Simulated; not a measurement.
All numbers below come from DFT PBE, scalar-relativistic, plane waves, PAW. Settings: cutoff 420 eV, Γ-centred meshes spaced at most about 0.3 Å⁻¹, and about 0.25 Å⁻¹ or finer for metals (2π included), Gaussian smearing. No spin polarisation.

Each guess is relaxed in cell and atoms at zero pressure, on a coarse mesh first where it starts far from rest and then on a converged one. The steps can't lower the symmetry of the start, but it can rise. Energies are static (0 K, no zero-point motion).

Two unrelaxed guesses for TiTeAs3:

A.

```cif
data_structure
_symmetry_space_group_name_H-M 'P-6m2'
_symmetry_Int_Tables_number 187
_cell_length_a 4.6818
_cell_length_b 4.6818
_cell_length_c 5.7798
_cell_angle_alpha 90.000
_cell_angle_beta 90.000
_cell_angle_gamma 120.000
_cell_volume 109.72
loop_
_atom_site_label
_atom_site_type_symbol
_atom_site_symmetry_multiplicity
_atom_site_Wyckoff_symbol
_atom_site_fract_x
_atom_site_fract_y
_atom_site_fract_z
_atom_site_occupancy
Ti1 Ti 1 b 0.00000 0.00000 0.50000 1
Te1 Te 1 c 0.33333 0.66667 0.00000 1
As1 As 2 i 0.66667 0.33333 0.75525 1
As2 As 1 d 0.33333 0.66667 0.50000 1
```

B.

```cif
data_structure
_symmetry_space_group_name_H-M 'Pm-3m'
_symmetry_Int_Tables_number 221
_cell_length_a 4.6026
_cell_length_b 4.6026
_cell_length_c 4.6026
_cell_angle_alpha 90.000
_cell_angle_beta 90.000
_cell_angle_gamma 90.000
_cell_volume 97.50
loop_
_atom_site_label
_atom_site_type_symbol
_atom_site_symmetry_multiplicity
_atom_site_Wyckoff_symbol
_atom_site_fract_x
_atom_site_fract_y
_atom_site_fract_z
_atom_site_occupancy
Ti1 Ti 1 a 0.00000 0.00000 0.00000 1
Te1 Te 1 b 0.50000 0.50000 0.50000 1
As1 As 3 d 0.50000 0.00000 0.00000 1
```

**Question.** Which guess leads to the lower structure, and by how much?

**Answer.** B ends lower, by 22 meV/atom. A: P-6m2 at 21.9 Å³/atom → P-6m2 at 22.2 Å³/atom; B: Pm-3m at 19.5 Å³/atom → Pm-3m (cubic perovskite type) at 24.0 Å³/atom. Counting As atoms around Te and Ti (those within 1.25 times the shortest such distance or 1.15 times the sum of covalent radii, 1.27 where that leaves under three; a plus sign parts nearer from farther groups; the shortest distance is added where it exceeds 1.18 times the sum of covalent radii), the end of A has Ti 3+6, Te 8 and the end of B has Ti 6, Te 12 from 3.5 Å. The end of A holds As–As pairs (shortest 2.58 Å); in the end of B the shortest As–As distance is 3.49 Å. End of A. Conventional cell: a = 4.607 Å, c = 6.052 Å. Ti has 3 As at 2.66 Å and 6 As at 2.96 Å; around Te lie 8 As at 3.03–3.18 Å; around As on a site of symmetry 3m lie 1 As at 2.58 Å, 3 As at 2.96 Å, 3 Ti at 2.96 Å and 3 Te at 3.18 Å; 1 more site not described. End of B. Conventional cell: a = 4.930 Å. Ti has 6 As at 2.47 Å; Te has 12 As at 3.49 Å; As is surrounded by 2 Ti at 2.47 Å, 4 Te at 3.49 Å and 8 As at 3.49 Å.

Ends held by symmetry can be saddle points. Neither end is the lowest form computed: that has space group Pmmm (No. 47) and lies 230 meV/atom below the better end. Even the lowest of the cells shown lies +0.19 eV/atom against the elements. The k mesh leaves some 4 meV/atom of noise in the energy of each metallic cell. Spin–orbit coupling, which can matter for Te, is left out. Some candidate types were left out of the draw beforehand, so a known form may be missing.
